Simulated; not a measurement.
# Structure optimisation: nickel, bcc

Method: DFT, PBEsol, plane waves (420 eV) with PAW, scalar-relativistic. The PAW files were generated under PBE, with cores re-solved for the functional.

k-point mesh 16×16×16, Fermi-Dirac smearing 0.05 eV, starting moments 0.80 μB. Cell and atoms relax.

Starting structure:

```
CELL_PARAMETERS angstrom
-1.39845 1.39845 1.39845
1.39845 -1.39845 1.39845
1.39845 1.39845 -1.39845
ATOMIC_POSITIONS crystal
Ni 0.00000 0.00000 0.00000
```

Task: What cell does the relaxation end in?

Result: Im-3m (spin ignored) with a = 2.756 Å; 10.46 Å³ per atom against 10.94 at the start (-4.4 %).

Task: How much energy does the relaxation gain?

Result: 13.8 meV per atom.

Task: Which magnetic state does it end in?

Result: ferromagnetic, net 0.53 μB per atom; moments 0.56 μB.

Timing: the PBEsol relaxation behind this needed 8.7 s (wall time) on 2 threads (processor not recorded). The program was a development build.
